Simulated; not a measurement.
The calculation used DFT PBE, scalar-relativistic, plane waves, PAW. All cells share a 420 eV cutoff and Γ-centred k meshes spaced at most about 0.3 Å⁻¹ (about 0.25 or finer for metals, 2π included). No spin polarisation.

Each guess is relaxed in cell and atoms at zero pressure, on a coarse mesh first where it starts far from rest and then on a converged one. The steps can't lower the symmetry of the start, but it can rise. Energies are static (0 K, no zero-point motion).

Two unrelaxed guesses for Zn3F:

Guess 1.

```xyz
4
Lattice="-1.9479 1.9479 3.9019 1.9479 -1.9479 3.9019 1.9479 1.9479 -3.9019" Properties=species:S:1:pos:R:3 pbc="T T T"
Zn    0.0000    0.0000    3.9019
Zn    0.0000    1.9479    1.9510
Zn    1.9479    0.0000    1.9510
F     0.0000    0.0000    0.0000
```

Guess 2.

```xyz
8
Lattice="5.1504 0.0000 0.0000 -2.5752 4.4604 0.0000 0.0000 0.0000 4.8669" Properties=species:S:1:pos:R:3 pbc="T T T"
Zn    0.7720    1.3371    1.2167
Zn    1.8032    3.1232    3.6502
Zn    3.6064    0.0000    1.2167
Zn   -1.8032    3.1232    1.2167
Zn    1.5440    0.0000    3.6502
Zn   -0.7720    1.3371    3.6502
F     0.0000    0.0000    0.0000
F     0.0000    0.0000    2.4335
```

Question: Where do they end, and which end is lower?

Answer: Guess 2 ends lower, by 111 meV/atom. Guess 1: I4/mmm at 14.8 Å³/atom → I4/mmm at 14.9 Å³/atom; Guess 2: P6_3/mcm at 14.0 Å³/atom → P6_3/mcm at 15.0 Å³/atom. Counting Zn atoms around F (those within 1.25 times the shortest such distance or 1.15 times the sum of covalent radii; the shortest distance is added where it is long for a bond), the end of guess 1 has F 12 from 2.6 Å and the end of guess 2 has F 6 from 2.4 Å. End of guess 1. Conventional cell: a = 3.744 Å, c = 8.483 Å. Zn on a site of symmetry 4/mmm is surrounded by 4 F at 2.65 Å and 8 Zn at 2.83 Å; Zn on a site of symmetry -4m2 has 4 Zn at 2.65 Å, 4 F at 2.83 Å and 4 Zn at 2.83 Å; F has 4 Zn at 2.65 Å and 8 Zn at 2.83 Å (long contacts). End of guess 2. Conventional cell: a = 5.086 Å, c = 5.345 Å. Zn has 2 F at 2.40 Å, 4 Zn at 2.72 Å and 2 Zn at 2.89 Å; around F lie 6 Zn at 2.40 Å and 2 F at 2.67 Å.

Ends held by symmetry can be saddle points. Neither end is the lowest form computed: that has space group Cmmm (No. 65) and lies 48 meV/atom below the better end. In I4/mmm an odd number of electrons in the primitive cell allows no gap without spin; a larger cell or a magnetic state could open one. Some types were kept out of the candidates beforehand, so the set may lack a known form.
